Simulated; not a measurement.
**K₂PaF₇: ⁴¹K NMR of the central transition**

Cell: a measured structure from the Crystallography Open Database (COD), ions relaxed with PBE at fixed cell.

Space group C2/c (No. 15); a = 13.6750, b = 6.6903, c = 8.0960 Å, β = 125.09°.

```csv
site,Wyckoff,site symmetry,x,y,z
K,8f,1,0.3256,0.0069,0.7562
Pa,4e,2,0.5000,0.5224,0.7500
F7,8f,1,0.5769,0.6369,0.0693
F11,8f,1,0.3858,0.2732,0.5646
F15,8f,1,0.1790,0.1158,0.8558
F19,4e,2,0.5000,0.8523,0.7500
```

One atom of each set is listed; the run and its k-mesh use a cell of 20 atoms with edges of 7.61, 7.61, 8.10 Å.

All values are calculated (DFT, r2SCAN, plane waves and PAW, scalar-relativistic, 500 eV cutoff, Γ-centred 4×4×3 k-points, Fermi–Dirac smearing 0.02 eV), not measured.

⁴¹K has I = 3/2 and Q = 73.40 mb (Pyykkö 2018); at 11.7 T its Larmor frequency is ν₀ = 12.8 MHz. Only the quadrupole interaction is simulated: positions count from each site's isotropic chemical shift, and shift anisotropy, dipolar and J coupling are left out.

(1) Give C_Q, η, the quadrupolar product P_Q = |C_Q|(1 + η²/3)^½, the second-order isotropic shift and the breadth of the pattern (static powder) for each K site.

Results:

(1) 

| site | first shell | C_Q (MHz) | η | P_Q (MHz) | δ_QIS (ppm) | breadth (kHz) |
| --- | --- | --- | --- | --- | --- | --- |
| K | 9 F at 2.63–2.98 Å; also 1 F at 3.41 Å | -2.60 | 0.86 | 2.91 | -1297 | 124 |

δ_QIS = −(ν_Q²/30ν₀²)[I(I+1) − 3/4](1 + η²/3) × 10⁶ ppm with ν_Q = 3|C_Q|/[2I(2I−1)]; it falls as 1/B₀² in ppm, and the breadth as 1/B₀ in kHz.

The run took 3.9 min of wall time (3.9 min of CPU time) and 1.6 GiB at its peak, on 1 thread of Arm Neoverse V1 (aarch64; 8 cores open to the job, memory cap 3.0 GiB, no GPU), a shared host with a load of 0.4 a core.
